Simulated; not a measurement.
## SrLi6: competing structures

Theory: DFT PBE, scalar-relativistic, plane waves, PAW. All cells share a 420 eV cutoff and Γ-centred k meshes spaced at most about 0.3 Å⁻¹ (about 0.25 or finer for metals, 2π included). No spin polarisation.

Formation energies are uncorrected and refer to the elements' standard structures at the same level.

These are static total energies at zero pressure. Larger cells and other orderings weren't all tried, so the list isn't exhaustive.

Invented guesses were relaxed alike, and ends that match in structure were merged. ΔE counts from the first row. Coordination counts all near atoms (those within 1.25 times the shortest distance at each site; a plus sign parts nearer from farther groups; a slash parts the counts of unlike sites). The ends were matched against large subsets of the Crystallography Open Database and the Materials Project, so a missing match doesn't prove that a structure is unreported.

| # | reached from | type and space group | atoms | Å³/atom | coordination | ΔE (meV/atom) | gap on mesh (eV) | in databases |
| --- | --- | --- | --- | --- | --- | --- | --- | --- |
| 1 | close-packed layers stacked ABACBAB | P-3m1 (No. 164) | 7 | 27.0 | Sr 12, Li 3+9/6+6 | 0 | 0.00 | no match |
| 2 | random cell | P6/mmm (No. 191) | 7 | 29.7 | Sr 14, Li 8 | 97 | 0.00 | no match |
| 3 | KB6 type (Pm-3m) | Pm-3m (No. 221) | 7 | 33.1 | Sr 24, Li 1+4 | 270 | 0.00 | no match |

The lowest: Space group P-3m1 (No. 164), trigonal, a = 3.554 Å, c = 17.282 Å. Li on its first site is surrounded by 6 Li at 3.05–3.06 Å and 6 Li at 3.55 Å; Li on its second site has 6 Li at 3.05–3.07 Å and 6 Li at 3.55 Å; Li on its third site has 3 Li at 3.07 Å, 6 Li at 3.55 Å and 3 Sr at 3.60 Å; Sr is surrounded by 6 Sr at 3.55 Å and 6 Li at 3.60 Å. Its energy over the elements is +0.13 eV/atom. It can't be a ground state, since the elements alone are lower. An observed structure of this formula, if there is one, may be missing.

```cif
data_structure
_symmetry_space_group_name_H-M 'P-3m1'
_symmetry_Int_Tables_number 164
_cell_length_a 3.5543
_cell_length_b 3.5543
_cell_length_c 17.2824
_cell_angle_alpha 90.000
_cell_angle_beta 90.000
_cell_angle_gamma 120.000
_cell_volume 189.08
loop_
_atom_site_label
_atom_site_type_symbol
_atom_site_symmetry_multiplicity
_atom_site_Wyckoff_symbol
_atom_site_fract_x
_atom_site_fract_y
_atom_site_fract_z
_atom_site_occupancy
Li1 Li 2 d 0.33333 0.66667 0.56572 1
Li2 Li 2 d 0.66667 0.33333 0.69663 1
Li3 Li 2 d 0.33333 0.66667 0.82892 1
Sr1 Sr 1 a 0.00000 0.00000 0.00000 1
```

The second: Space group P6/mmm (No. 191), hexagonal, a = 8.492 Å, c = 3.328 Å. Li is surrounded by 6 Li at 3.00–3.33 Å and 2 Sr at 3.58 Å; around Sr lie 2 Sr at 3.33 Å and 12 Li at 3.58 Å. Counting all near atoms, the first has Sr 12, Li 3+9/6+6 and the second has Sr 14, Li 8. Shaken at random and relaxed again, row 1 came back. Cells without such a test can be saddle points. Some types were kept out of the candidates beforehand, so the set may lack a known form.
